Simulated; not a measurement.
Computed with an electronic-structure code, DFT PBE, scalar-relativistic, plane waves, PAW. Settings: cutoff 420 eV, Γ-centred meshes spaced at most about 0.3 Å⁻¹ (2π included), Gaussian smearing. No spin polarisation.

These are static total energies at zero pressure.

Compare these two cells of Be2ZnO3, each relaxed at this level.

A. Space group I-4m2 (No. 119), tetragonal, a = 2.845 Å, c = 12.654 Å. Be has 4 O at 1.68–1.69 Å; Zn has 4 O at 1.96 Å; around O on a site of symmetry 2mm lie 2 Be at 1.68 Å and 2 Zn at 1.96 Å; around O on a site of symmetry -4m2 lie 4 Be at 1.69 Å.

B. Space group Imm2 (No. 44), orthorhombic, a = 2.839 Å, b = 8.648 Å, c = 4.135 Å. Be is surrounded by 4 O at 1.65–1.70 Å; around Zn lie 4 O at 1.97–1.98 Å; O on a site of symmetry m is surrounded by 3 Be at 1.66–1.70 Å and 1 Zn at 1.98 Å; around O on a site of symmetry mm2 lie 2 Be at 1.65 Å and 2 Zn at 1.97 Å.

Question: Which is lower in energy, and by how much?

Answer: B is lower, by 31 meV/atom. A has Be and Zn ordered on zinc blende sites, space group I-4m2 (No. 119), 8.5 Å³/atom and a gap of 3.08 eV on its mesh; B has Be and Zn ordered on zinc blende sites, space group Imm2 (No. 44), 8.5 Å³/atom and a gap of 3.19 eV. Both come from invented guesses. The lowest form computed isn't among them: it has Be and Zn ordered on wurtzite sites, space group Cmc2_1 (No. 36), 8.4 Å³/atom and lies 34 meV/atom below the best shown.

Kohn–Sham gaps at this level usually fall short of measured ones. Cells relaxed within their symmetry can be saddle points. Some structure types and database cells were kept out of the candidates from the start, so a known form may be missing.
